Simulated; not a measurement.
The calculation used DFT PBE, scalar-relativistic, plane waves, PAW. All cells share a 420 eV cutoff and Γ-centred k meshes spaced about 0.3 Å⁻¹ or finer (0.25 for metals, 2π included). No spin polarisation.

Relaxed forms of Sc2F3:

Cell 1. Space group Cmmm (No. 65), orthorhombic, a = 6.168 Å, b = 6.564 Å, c = 4.066 Å. Sc is surrounded by 2 F at 2.03 Å, 2 F at 2.25 Å and 2 Sc at 3.08 Å; F on a site of symmetry 2/m has 2 Sc at 2.03 Å; around F on a site of symmetry mmm lie 4 Sc at 2.25 Å.

Cell 2. Space group C2/m (No. 12), monoclinic, a = 12.232 Å, b = 3.296 Å, c = 8.083 Å, β = 116.5°. Sc on its first site has 5 F at 2.12–2.28 Å; around Sc on its second site lie 4 F at 2.17–2.25 Å, 1 F at 2.41 Å and 1 Sc at 2.94 Å; F on its first site has 1 Sc at 2.14 Å and 2 Sc at 2.28 Å; F on its second site has 3 Sc at 2.12–2.17 Å; 1 more site not described.

Problem. Order them by Kohn–Sham gap, widest first, and say which is lowest in energy.

Solution. Gaps on the mesh: 0.85 eV for cell 2, none for cell 1. Lowest in energy is cell 2; cell 1 lies 259 meV/atom higher. The lowest form also has the widest gap. Counting F atoms around Sc (those within 1.25 times the shortest such distance or 1.15 times the sum of covalent radii; a plus sign parts nearer from farther groups): cell 1 (Cmmm, 16.5 Å³/atom) has Sc 2+2; cell 2 (C2/m, 14.6 Å³/atom) has Sc 5.

Gaps are read on each cell's k mesh and can be smaller between its points; Kohn–Sham gaps at this level usually fall short of measured ones, and a small gap can close altogether. In Cmmm an odd number of electrons in the primitive cell allows no gap without spin; a larger cell or a magnetic state could open one. Trial moments fell under 0.15 μB along the way in Cmmm; another start might hold them. With atoms moved at random, cell 2 came back. Cell 1 had no clear such test and can be a saddle point. Some types were kept out of the candidates beforehand, so the set may lack a known form.

Wall-clock times, where recorded: PBE single point (2 runs, 5 atoms), 12 s each; PBE cell relaxation (2 runs, 5 to 10 atoms), 80 s to 3.6 min each. They ran on one thread of Arm Neoverse V2. Launch command: `dft run input.yaml --threads 1 --pin off --max-ram 2560MiB --backend cpu --events-out ev --progress --plain --runs-dir out`. Each time covers all that its run computed. The hosts were shared, and the program was a development build.
